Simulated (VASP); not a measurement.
# Pt: surface energy

Pt, slab, 12 atoms in the cell. PBE; PAW potentials Pt (PBE set).

Crystal: Pt, Fm-3m; Vacuum (Å): 12; k-point spacing in the plane (1/Å): 0.25; Face: (1 1 0); Atomic planes: 12; Free planes on each face: all; Starting cell: bulk cell relaxed first with the same functional.

## Input

INCAR.step1:
```
ALGO = Normal
EDIFF = 1E-7
ENCUT = 340
GGA = PE
ISMEAR = 1
KPAR = 4
LASPH = True
LCHARG = False
LREAL = False
LWAVE = False
NELM = 120
PREC = Accurate
SIGMA = 0.1
```

INCAR.step3, as INCAR.step1 but for:
```
+ AMIN = 0.01
+ DIPOL = 0.5 0.5 0.5
+ EDIFFG = -0.005
+ IBRION = 2
+ IDIPOL = 3
+ ISIF = 2
+ LDIPOL = True
+ LVACPOTAV = True
+ LVHAR = True
+ NSW = 80
```

KPOINTS.step1:
```
Automatic mesh
0
Gamma
  9 7 38
  0 0 0
```

KPOINTS.step2:
```
Automatic mesh
0
Gamma
  9 7 1
  0 0 0
```

POSCAR.step1:
```
Pt
1.0
    2.8019537052      0.0000000000      0.0000000000
    0.0000000000      3.9625609310      0.0000000000
    1.4009768526      1.9812804655      1.4009768526
Pt
1
Direct
    0.0000000000      0.0000000000      0.0000000000
```

POSCAR.step2:
```
Pt
1.0
    2.8019537052      0.0000000000      0.0000000000
    0.0000000000      3.9625609310      0.0000000000
    0.0000000000      0.0000000000     27.4107453805
Pt
12
Direct
    0.2500000000      0.2500000000      0.2188922598
    0.7500000000      0.7500000000      0.2700027580
    0.2500000000      0.2500000000      0.3211132562
    0.7499999999      0.7500000000      0.3722237544
    0.2499999999      0.2500000000      0.4233342526
    0.7499999999      0.7500000000      0.4744447508
    0.2499999999      0.2500000000      0.5255552492
    0.7499999999      0.7500000000      0.5766657474
    0.2499999998      0.2500000000      0.6277762456
    0.7499999998      0.7500000000      0.6788867438
    0.2499999998      0.2500000000      0.7299972420
    0.7499999998      0.7500000000      0.7811077402
```

Commands (each step's output is kept before the next begins):
```
cat potpaw_PBE.64/Pt/POTCAR > POTCAR
cp INCAR.step1 INCAR
cp KPOINTS.step1 KPOINTS
cp POSCAR.step1 POSCAR
mpirun -np 4 vasp_std > vasp.out
rm WAVECAR CHG
cp KPOINTS.step2 KPOINTS
cp POSCAR.step2 POSCAR
mpirun -np 4 vasp_std > vasp.out
rm WAVECAR CHG
cp INCAR.step3 INCAR
mpirun -np 4 vasp_std > vasp.out
```

## Result

- Surface energy (J/m²): 1.86
- Surface energy, atoms not relaxed (J/m²): 1.99
- Work function, upper and lower face (eV): 5.31, 5.31

Work function: 5.31 eV on both faces.

Spacings from the top against the bulk: -15.8 %, +9.0 %, -2.0 %.

VASP 6.6.1 took 1238 s on 4 cores (Intel Xeon Platinum 8488C (Sapphire Rapids)), a shared host.
